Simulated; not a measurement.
Theory: DFT PBE, scalar-relativistic, plane waves, PAW, and for the lanthanide a 4f-in-core norm-conserving potential. Settings: cutoff 690 eV, Γ-centred meshes spaced at most about 0.3 Å⁻¹, and about 0.25 Å⁻¹ or finer for metals (2π included), Gaussian smearing. No spin polarisation.

Temperature and zero-point effects are left out.

Problem. Which of these relaxed structures of TbS is the lowest in energy?
A. Space group Pm-3m (No. 221), cubic, a = 3.413 Å. Around Tb lie 8 S at 2.96 Å and 6 Tb at 3.41 Å; around S lie 8 Tb at 2.96 Å and 6 S at 3.41 Å.
B. Space group F-43m (No. 216), cubic, a = 6.141 Å. Tb has 4 S at 2.66 Å; S has 4 Tb at 2.66 Å.

Solution. A. The other, B, lies 80 meV/atom higher. Forms: A caesium chloride type, Pm-3m; B zinc blende type, F-43m. Counting S atoms around Tb (those within 1.25 times the shortest such distance or 1.15 times the sum of covalent radii, 1.27 where that leaves under three): A has Tb 8; B has Tb 4. Both come from invented guesses. The lowest form computed isn't among them: it has the rock salt type, space group Fm-3m (No. 225), 21.3 Å³/atom, is reached from a cell as deposited in COD and lies 0.35 eV/atom below the best shown.

In Pm-3m, F-43m an odd number of valence electrons (the lanthanide is held trivalent, its 4f shell in the core) allows no gap without spin; another valence of the lanthanide, a larger cell or a magnetic state could open one. Cells relaxed within their symmetry can be saddle points. Some types were kept out of the candidates beforehand, so the set may lack a known form.

The lanthanide is trivalent by construction, without f bands, f moments or other valences.
